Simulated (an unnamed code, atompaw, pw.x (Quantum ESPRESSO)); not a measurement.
**From atom to crystal: PAW (atompaw) potential for tantalum**

Ta (Z = 73), PAW, made with atompaw 4.2.0.5 (LDA (PW92), scalar-relativistic). Core [Kr] 4d10 4f14, reference 5s2 5p6 5d3 6s2 6p0. Waves: 5s (bound): rc 1.50 bohr; 6s (bound): rc 2.25 bohr; 5p (bound): rc 1.70 bohr; 6p (bound, empty): rc 1.80 bohr; 5d (bound): rc 2.25 bohr; 5d channel at 3.95 Ry: rc 2.25 bohr. Local part: bessel scheme, radius 1.90 bohr. Core correction: smooth core density matched at 1.45 bohr. Augmentation charge: besselshape compensation charge, radius 1.70 bohr; PAW radius 2.25 bohr; waves and projectors: custom polynom2 7 10 vanderbiltortho.

Atomic tests: cutoffs needed: 21 Ry and 55 Ry (the cutoffs (Ry, on a coarse ladder) from which the occupation-weighted sum of valence levels, in a spherical-Bessel basis at the reference potential, stays within 10 and 1 mRy of its value at 400 Ry); ghost test: no extra level below or beside the all-electron valence levels (s, p, d, f tested) (spherical-Bessel basis up to 400 Ry, 20 bohr box); lowest eigenvalue of the overlap operator: 0.49 (s channel).

Crystal test: bcc Ta in pw.x 7.5, no spin, 14³ k-points, Fermi–Dirac smearing 0.01 Ry, cutoffs 70/700 Ry. The reference is all-electron LAPW (unnamed code) with the same functional, mesh and smearing; V0 and B0 come from Birch–Murnaghan fits to the pressures at five volumes. Errors are pseudo minus all-electron; Δ is the rms difference of the E(V) curves that follow from these fits, minima aligned, over ±6 % about the mean V0. Mesh and smearing are coarse, so the numbers serve the comparison and aren't converged zero-temperature values; the lattice is a test structure that the element need not adopt.

All-electron: a0 = 3.255 Å (V0 = 17.24 Å³/atom), B0 = 217.7 GPa.

How far does the potential miss the all-electron equation of state?

mean pressure error (GPa): -0.59; a0 (Å): 3.252; a0 error (%): -0.09; B0 error (%): +0.3; Δ (meV/atom): 2.2.

| V (Å³/atom) | P all-electron (GPa) | P pseudo (GPa) |
| --- | --- | --- |
| 16.272 | 13.97 | 13.30 |
| 16.700 | 7.30 | 6.68 |
| 17.128 | 1.38 | 0.79 |
| 17.556 | -3.88 | -4.43 |
| 17.984 | -8.54 | -9.06 |

At the middle volume, how do free energy and pressure move when the wave cutoff is lowered (ecutrho held at 700 Ry)?

```tsv
cutoff (Ry)	shift of F (meV/atom)	shift of P (GPa)
32	+13.2	-0.12
42	+9.5	-0.05
56	+1.2	-0.02
```

The run at the middle volume (104 k-points, 8 iterations) took about 14 s on one core of a shared host (AMD EPYC 9R45 96-Core Processor, 96 threads, 376 GiB, load 76).
